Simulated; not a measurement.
All numbers below come from DFT PBE, scalar-relativistic, plane waves, PAW. Settings: cutoff 420 eV, Γ-centred meshes spaced at most about 0.3 Å⁻¹, and about 0.25 Å⁻¹ or finer for metals (2π included), Gaussian smearing. Spin is collinear in cells that carry moments; the others ran without spin or lost their moments.

Each guess is relaxed in cell and atoms at zero pressure, on a coarse mesh first where it starts far from rest and then on a converged one. The steps can't lower the symmetry of the start, but it can rise. Energies are static (0 K, no zero-point motion).

Two unrelaxed guesses for YPtC₄N₄:

Guess 1.

```
CELL_PARAMETERS angstrom
7.49109 0.00000 0.00000
0.00000 7.49109 0.00000
0.00000 0.00000 4.28931
ATOMIC_POSITIONS crystal
Y 0.50000 0.50000 0.00000
Pt 0.00000 0.00000 0.00000
C 0.18095 0.81905 0.00000
C 0.81905 0.18095 0.00000
C 0.18095 0.18095 0.00000
C 0.81905 0.81905 0.00000
N 0.29139 0.70861 0.00000
N 0.70861 0.29139 0.00000
N 0.29139 0.29139 0.00000
N 0.70861 0.70861 0.00000
```

Guess 2.

```
CELL_PARAMETERS angstrom
6.11645 0.00000 0.00000
0.00000 6.11645 0.00000
0.00000 0.00000 6.11645
ATOMIC_POSITIONS crystal
Y 0.50000 0.50000 0.50000
Pt 0.00000 0.00000 0.00000
C 0.18095 0.18095 0.18095
C 0.18095 0.81905 0.81905
C 0.81905 0.18095 0.81905
C 0.81905 0.81905 0.18095
N 0.29139 0.29139 0.29139
N 0.29139 0.70861 0.70861
N 0.70861 0.29139 0.70861
N 0.70861 0.70861 0.29139
```

Question: Which guess leads to the lower structure, and by how much?

Answer: Guess 1 ends lower, by 136 meV/atom. Guess 1: P4/mmm at 24.1 Å³/atom → P4/mmm at 22.4 Å³/atom; Guess 2: P-43m at 22.9 Å³/atom → P-43m at 24.4 Å³/atom. The shortest distance is 1.17 Å (C–N) in the end of guess 1 and 1.18 Å (C–N) in the end of guess 2. End of guess 1. Conventional cell: a = 7.750 Å, c = 3.734 Å. Y is surrounded by 4 N at 2.33 Å; Pt is surrounded by 4 C at 1.97 Å; C is surrounded by 1 N at 1.17 Å and 1 Pt at 1.97 Å; N is surrounded by 1 C at 1.17 Å and 1 Y at 2.33 Å. End of guess 2. Conventional cell: a = 6.246 Å. Around Y lie 4 N at 2.24 Å; C is surrounded by 1 N at 1.18 Å and 1 Pt at 1.99 Å; around Pt lie 4 C at 1.99 Å; N is surrounded by 1 C at 1.18 Å and 1 Y at 2.24 Å.

Ends held by symmetry can be saddle points. Spin–orbit coupling, which can matter for Pt, is left out. The magnetic state reached may not be the lowest. Some types were kept out of the candidates beforehand, so the set may lack a known form.
